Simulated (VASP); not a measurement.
# AlN: molecular dynamics with a thermostat, by thermostat

AlN, F-43m (no. 216), 24 atoms in the cell. PBE, molecular dynamics; PAW potentials Al, N (PBE set).

| Thermostat | Mean temperature (K) | Rise of the mean potential energy above the start (meV/atom) | Electronic steps per ionic step after the first |
|---|---|---|---|
| none (NVE) | 154 | 18.1 | 4.0 |
| Nose-Hoover, SMASS 5 | 185 | 21.8 | 4.0 |
| Nose-Hoover, SMASS 1 | 330 | 39.5 | 4.0 |
| Andersen, probability 0.05 | 287 | 41.0 | 5.0 |
| Andersen, probability 0.5 | 216 | 42.8 | 6.0 |
| Langevin, friction 10/ps | 226 | 27.8 | 5.0 |
| Langevin, friction 5/ps | 191 | 23.0 | 5.0 |
| Nose-Hoover chain of 5, period 100 steps | 182 | 21.5 | 4.0 |
| Nose-Hoover chain of 4, period 10 steps, NRESPA 2, NS 3 | 288 | 33.2 | 4.0 |
| CSVR, period 100 steps | 255 | 30.1 | 4.0 |

Limits: 128 fs of 24 atoms are too short for converged averages; the cell is only 5.0 Å across, so each atom moves in step with near copies of itself; row 5: redrawing many velocities at each step lowers the printed temperature under the true one.

## Input of the first row

INCAR:
```
  ALGO = Normal
  ANDERSEN_PROB = 0.0
  EDIFF = 1E-5
  ENCUT = 400
  GGA = PE
  IBRION = 0
  ISIF = 2
  ISMEAR = 0
  ISYM = 0
  KPAR = 4
  LASPH = T
  LCHARG = F
  LREAL = Auto
  LWAVE = F
  MDALGO = 1
  NCORE = 2
  NELM = 60
  NELMIN = 4
  NSW = 128
  POTIM = 1.0
  PREC = Normal
  RANDOM_SEED = 755113 0 0
  SIGMA = 0.05
  TEBEG = 300
  TEEND = 300
```

KPOINTS:
```
k-points
0
Monkhorst-Pack
  2 2 2
```

POSCAR:
```
AlN
1.0
    0.0000000000      4.3679871192      4.3679871192
    4.3679871192      0.0000000000      4.3679871192
    6.5519806788      6.5519806788      0.0000000000
Al N
12 12
Direct
    0.0000000000      0.0000000000      0.0000000000
    0.0000000000      0.0000000000      0.3333333333
    0.0000000000      0.0000000000      0.6666666667
    0.0000000000      0.5000000000      0.0000000000
    0.0000000000      0.5000000000      0.3333333333
    0.0000000000      0.5000000000      0.6666666667
    0.5000000000      0.0000000000      0.0000000000
    0.5000000000      0.0000000000      0.3333333333
    0.5000000000      0.0000000000      0.6666666667
    0.5000000000      0.5000000000      0.0000000000
    0.5000000000      0.5000000000      0.3333333333
    0.5000000000      0.5000000000      0.6666666667
    0.1250000000      0.1250000000      0.0833333333
    0.1250000000      0.1250000000      0.4166666667
    0.1250000000      0.1250000000      0.7500000000
    0.1250000000      0.6250000000      0.0833333333
    0.1250000000      0.6250000000      0.4166666667
    0.1250000000      0.6250000000      0.7500000000
    0.6250000000      0.1250000000      0.0833333333
    0.6250000000      0.1250000000      0.4166666667
    0.6250000000      0.1250000000      0.7500000000
    0.6250000000      0.6250000000      0.0833333333
    0.6250000000      0.6250000000      0.4166666667
    0.6250000000      0.6250000000      0.7500000000
```

Commands:
```
cat potpaw_PBE.64/Al/POTCAR potpaw_PBE.64/N/POTCAR > POTCAR
mpirun -np 8 vasp_std > vasp.out
```

Changes of the last row against the first:
```
- MDALGO = 1
- ANDERSEN_PROB = 0.0
+ MDALGO = 5
+ CSVR_PERIOD = 100
```

VASP 6.6.1 took 387 s on 8 cores (Intel Xeon Platinum 8488C (Sapphire Rapids)), a shared host.
